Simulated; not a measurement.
# SiO: the cost of one run

Method: DFT PBE, scalar-relativistic, plane waves, PAW.

5 further runs of the same task are left out: 5 set aside as unsound or not needed.

## 1. Starting point

The structure is orthorhombic, space group Ima2 (No. 46). Conventional cell: a = 4.942 Å, b = 3.960 Å, c = 5.556 Å, α = 90.00°, β = 90.00°, γ = 90.00°. Around Si (site symmetry m) lie 2 O at 1.39 Å. O (site symmetry 2) is surrounded by 2 Si at 1.39 Å.

Structure file:

```xyz
4
Lattice="-2.4711 1.9801 2.7778 2.4711 -1.9801 2.7778 2.4711 1.9801 -2.7778" Properties=species:S:1:pos:R:3 pbc="T T T"
Si    1.2356    1.4624    2.5658
Si    1.2356    0.5177   -0.2120
O     0.0000    0.0000    0.1684
O     2.4711    0.0000    0.1684
```

This is candidate A: random cell with space group Ima2 (No. 46).

## 2. A loose first relaxation (candidate A)

Input file input.yaml:

```yaml
crystal:
  lattice:
    - [-2.4711288729, 1.9801134521, 2.7778349912]
    - [2.4711288729, -1.9801134521, 2.7778349912]
    - [2.4711288729, 1.9801134521, -2.7778349912]
  atoms:
    - { symbol: Si, position: [0.83110715, 0.7118430693, 0.6192640807] }
    - { symbol: Si, position: [0.0925789885, 0.2118430693, 0.3807359193] }
    - { symbol: O, position: [0.0303180827, 0.0303180827, 0.0] }
    - { symbol: O, position: [0.0303180827, 0.5303180827, 0.5] }
basis:
  ecutwfc: 420
kpoints:
  mp_grid: { grid: [6, 6, 6] }
hamiltonian:
  xc: pbe
scf:
  occupations: { method: gaussian, width: 0.1 }
  lower_state_search: "off"
output:
  forces: true
  stress: true
  eigenvalues: true
relax:
  adjacent_minimum: "off"
  f_tol: 0.04
  max_steps: 70
  cell: { stress_tol: 0.4 }
```

The run is started by

```
$ dft run input.yaml --threads 1 --pin off --max-ram 2560MiB --backend cpu --events-out ev --progress --plain --runs-dir out
```

**Question.** How long does this run take on 1 thread of Intel Xeon 6975P-C (Granite Rapids), shared host, and how much memory does it need?

About 64 s, with a peak of 0.4 GiB.
